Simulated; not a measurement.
## PdS: reading a single point

```
Pd S
1.0
     5.23254    2.61627    2.61627
     2.61627    5.23254    2.61627
     2.61627    2.61627    5.23254
Pd S
2 2
Cartesian
  0.0000 0.0000 0.0000
  5.2325 5.2325 5.2325
  2.6163 2.6163 2.6163
  7.8488 7.8488 7.8488
```

Single point with PBE, collinear spin. Cutoff 420 eV, PAW datasets, 6×6×6 Γ-centred k mesh, fermi-dirac filling (width 0.0661 eV).

The state carries no moments; the state need not be the lowest.

Forces: The forces vanish by the symmetry of the sites.
Stress: The pressure is -9.8 GPa (compression positive), so with the atoms held at these fractions the cell would first shrink.
Formation energy: -0.10 eV an atom against the elements' usual phases (free molecules for gases, crystals otherwise, with no correction for O₂ or N₂), so it is bound against them; other compounds may still compete. Relaxing would lower it.
Contacts: Pd–S at 2.62 Å: least valence density 0.36 e/Å³ and ELF 0.31 there. These are pseudo-fields; inside the PAW spheres they differ from the all-electron ones.
At the Fermi level: It is a metal, with about 1.8 states/eV a cell as the mean within 0.25 eV of the Fermi level, mostly S p (47 %) and Pd d (46 %).

Origin: a known structure type with other elements, at an estimated volume, so it need not be a known compound. Caveats: the k mesh is coarse if the cell is a metal.

Run time: the run behind this (4 atoms in its input) took 36 s on one thread (processor not recorded). The program was a development build.
